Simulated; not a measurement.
## Relaxing YN, relaxed from a wurtzite start to space group P6_3/mmc (read at 0.02 Å)

Computed with an electronic-structure code (plane waves, PAW, 420 eV cutoff): PBEsol, scalar-relativistic, no spin polarisation, 10×10×6 k-mesh, Gaussian smearing of 0.05 eV; PAW files: the program's generated set soft_2.

The start was a prototype's sites filled with these elements. The Crystallography Open Database lists the compound in space group Fm-3m (rock salt), so this is a trial structure.

The start:

```cif
data_structure
_symmetry_space_group_name_H-M 'P 1'
_symmetry_Int_Tables_number 1
_cell_length_a 3.7725
_cell_length_b 3.7725
_cell_length_c 6.1784
_cell_angle_alpha 90.000
_cell_angle_beta 90.000
_cell_angle_gamma 120.000
_cell_volume 76.15
loop_
_atom_site_label
_atom_site_type_symbol
_atom_site_fract_x
_atom_site_fract_y
_atom_site_fract_z
_atom_site_occupancy
Y1 Y 0.66667 0.33333 0.00000 1
Y2 Y 0.33333 0.66667 0.50000 1
N1 N 0.66667 0.33333 0.62520 1
N2 N 0.33333 0.66667 0.12520 1
```

The steps in volume:

```tsv
run	level	k-mesh	kind	V (Å³/atom)	P (GPa)	E − E(final) (meV/atom)	gap on the mesh (eV)
1	PBEsol	10×10×6	cell and atoms relaxed	16.76	0.0	0.0	0.69
2	PBEsol	10×10×6	cell and atoms relaxed	16.76	0.0	0.0	0.69
```

The final structure (symmetry read at 0.01 Å). It takes space group P6_3/mmc (No. 194, hexagonal). The conventional cell has a = 3.989 Å, b = 3.989 Å, c = 4.866 Å, α = 90.00°, β = 90.00°, γ = 120.00°. Around Y (site symmetry -6m2) lie 5 N at 2.30 to 2.43 Å. Around N (site symmetry -6m2) lie 5 Y at 2.30 to 2.43 Å. (Neighbours are counted to 15 % beyond the shortest distance.)

```json
{"atom": "Y", "site": "2c", "symmetry": "-6m2", "x": "0.6667", "y": "0.3333", "z": "0.7500"}
{"atom": "N", "site": "2d", "symmetry": "-6m2", "x": "0.6667", "y": "0.3333", "z": "0.2500"}
```

At the final geometry the gap, band path included, is 0.61 eV. The equation of state gives B0 = 138 GPa and B0′ = 4.2. The elastic tensor is positive definite (smallest eigenvalue 18.3 GPa). Against the elements' standard states, run alike and uncorrected, the formation energy is -1.72 eV/atom. The runs in the table took roughly 4 core-minutes.

**What lies behind the numbers.**

Formal charges Y³⁺, N³⁻ balance and leave closed shells on every ion, so a band insulator is expected, and the gap is 0.61 eV.

Within 0.6 eV of the edges the projected states are 86 % N 2p at the top of the valence band and 91 % Y 4d at the bottom of the conduction band. The lowest excitation takes an electron from N back to Y, as in polar semiconductors.

Kohn–Sham gaps of semilocal functionals lie under measured ones, often by a third or more.

For this crystal the k-mesh misses a band edge: under PBEsol at the relaxed cell a band path gives a gap of 0.61 eV where the mesh alone gives 0.69 eV, so gaps on the mesh are upper bounds.
